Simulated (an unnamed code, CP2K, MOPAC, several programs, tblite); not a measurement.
Energy against volume for SrZn3Te4 as one 8-atom ordering (Pm-3m) on the rocksalt lattice, at fixed shape and fractional coordinates, computed by several methods (PBE and r2SCAN, where shown, with plane waves in the unnamed code); the cell shown is that of r2SCAN. It is cubic, Pm-3m (No. 221); a = 6.076 Å in the conventional setting, 28.04 Å³ an atom. Sr is surrounded by 6 Te at 3.04 Å; Te is surrounded by 6 Zn at 3.04 Å; Zn is surrounded by 6 Te at 3.04 Å; Te is surrounded by 2 Sr at 3.04 Å and 4 Zn at 3.04 Å. (Calculated; spin-unpolarised; the phase may be known or hypothetical.) Energies count from each curve's lowest point; fits are third-order Birch-Murnaghan.

```xyz
8
Lattice="6.0759 0.0000 0.0000 0.0000 6.0759 0.0000 0.0000 0.0000 6.0759" Properties=species:S:1:pos:R:3 pbc="T T T"
Sr    0.0000    0.0000    0.0000
Te    3.0380    3.0380    3.0380
Zn    3.0380    3.0380    0.0000
Te    0.0000    0.0000    3.0380
Zn    3.0380    0.0000    3.0380
Te    0.0000    3.0380    0.0000
Zn    0.0000    3.0380    3.0380
Te    3.0380    0.0000    0.0000
```

Q: GFN2-xTB (tblite), on the shape of the cell shown, as a cluster of 64 atoms at the zone centre, gives
```csv
V (Å³/atom),E (meV/atom)
24.674,165.29
26.356,65.78
28.038,13.47
29.720,0.00
31.403,14.55
```
What equilibrium volume and bulk modulus follow?

A: V₀ = 29.63 Å³ an atom and B₀ = 49 GPa.

Q: r2SCAN, on the shape of its own relaxed cell, gives

| V (Å³/atom) | E (meV/atom) |
| --- | --- |
| 26.356 | 15.74 |
| 27.197 | 3.61 |
| 28.038 | 0.00 |
| 28.879 | 3.35 |
| 29.720 | 12.76 |

What equilibrium volume and bulk modulus follow?

A: V₀ = 28.03 Å³ an atom and B₀ = 45 GPa.

PM7 (MOPAC), on the shape of the cell shown, as a cluster of 64 atoms at the zone centre:
```
V (Å³/atom)  E (meV/atom)
     24.674          0.00
     26.356        169.46
     28.038        369.69
     29.720        613.35
     31.403        867.35
```
The lowest point is an end point, so the minimum isn't bracketed.

light PBE (260 eV, its own mesh), on the shape of the cell shown:
```
V (Å³/atom)  E (meV/atom)
     25.795        106.34
     26.917         55.73
     28.038         28.20
     29.160          0.00
     30.281         45.72
     31.403         13.52
```
The points scatter about a smooth fit, as a low cutoff and a light mesh can make them, so no fit is quoted.

PBE/SZV (CP2K), on the shape of the cell shown:
```
V (Å³/atom)  E (meV/atom)
     24.674        238.05
     26.356        107.86
     28.038         34.66
     29.720          3.65
     31.403          0.00
```
The lowest point is an end point, so the minimum isn't bracketed.

Wall times, where recorded: PBE single point in the unnamed code (6 runs, 8 atoms), 1.3 to 2.4 s each on 2 threads; r2SCAN single point in the unnamed code (5 runs, 8 atoms), 12 to 14 s each on 2 threads. They ran on Arm Neoverse V1. Each time covers all that its run computed. The hosts were shared, and the unnamed code was a development build.
